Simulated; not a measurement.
**CsOs: competing structures**

Computed with an electronic-structure code, DFT PBE, scalar-relativistic, plane waves, PAW. Settings: cutoff 420 eV, Γ-centred meshes spaced at most about 0.3 Å⁻¹, and about 0.25 Å⁻¹ or finer for metals (2π included), Gaussian smearing. Spin is collinear in cells that carry moments; the others ran without spin or lost their moments.

Energies over the elements count from the elements' standard structures at the same level, with no fitted energy shifts.

These are static total energies at zero pressure. Only the structures computed here compete, so a lower one can exist. These runs have no spin–orbit coupling, which can matter for Os. Another magnetic order may lie lower.

Invented guesses were relaxed alike, and ends that match in structure, energy and magnetic state were merged. ΔE counts from the first row. Coordination counts all near atoms (those within 1.25 times the shortest distance at each site; a plus sign parts nearer from farther groups). The ends were matched against large subsets of the Crystallography Open Database and the Materials Project, so a missing match doesn't prove that a structure is unreported.

| # | reached from | type and space group | atoms | Å³/atom | coordination | ΔE (meV/atom) | gap on mesh (eV) | moments | in databases |
| --- | --- | --- | --- | --- | --- | --- | --- | --- | --- |
| 1 | close-packed layers stacked AB | P-6m2 (No. 187) | 2 | 25.4 | Cs 6+6, Os 6+6 | 0 | 0.00 | parallel, 0.8 μB | no match |
| 2 | close-packed layers stacked AB, repeated with a shift to C | CuPt (L1_1), R-3m (No. 166) | 2 | 25.2 | Cs 6+6, Os 6+6 | 12 | 0.00 | none | no match |
| 3 | CuAu (L1_0) type (P4/mmm) | P4/mmm (No. 123) | 2 | 26.9 | Cs 4+8, Os 4+8 | 71 | 0.00 | none | no match |
| 4 | caesium chloride type (Pm-3m) | caesium chloride, Pm-3m (No. 221) | 2 | 25.7 | Cs 8+6, Os 8+6 | 804 | 0.00 | none | no match |

The lowest: Space group P-6m2 (No. 187), hexagonal, a = 3.100 Å, c = 6.102 Å. Around Cs lie 6 Cs at 3.10 Å and 6 Os at 3.54 Å; around Os lie 6 Os at 3.10 Å and 6 Cs at 3.54 Å. Its energy over the elements is +2.23 eV/atom. It can't be a ground state, since the elements alone are lower. An observed structure of this formula, if there is one, may be missing.

```
Cs Os
1.0
     3.09951    0.00000    0.00000
    -1.54975    2.68425    0.00000
     0.00000    0.00000    6.10248
Cs Os
1 1
Direct
  0.00000 0.00000 0.50000
  0.66667 0.33333 0.00000
```

The second: Space group R-3m (No. 166), trigonal, a = 3.078 Å, c = 18.453 Å. Cs is surrounded by 6 Cs at 3.08 Å, 6 Os at 3.55 Å, 6 Os at 4.70 Å and 6 Cs at 5.33 Å; Os is surrounded by 6 Os at 3.08 Å and 6 Cs at 3.55 Å. Counting all near atoms, the first and the second both have Cs 6+6, Os 6+6. Cells relaxed within their symmetry can be saddle points. Some structure types and database cells were kept out of the candidates from the start, so a known form may be missing.
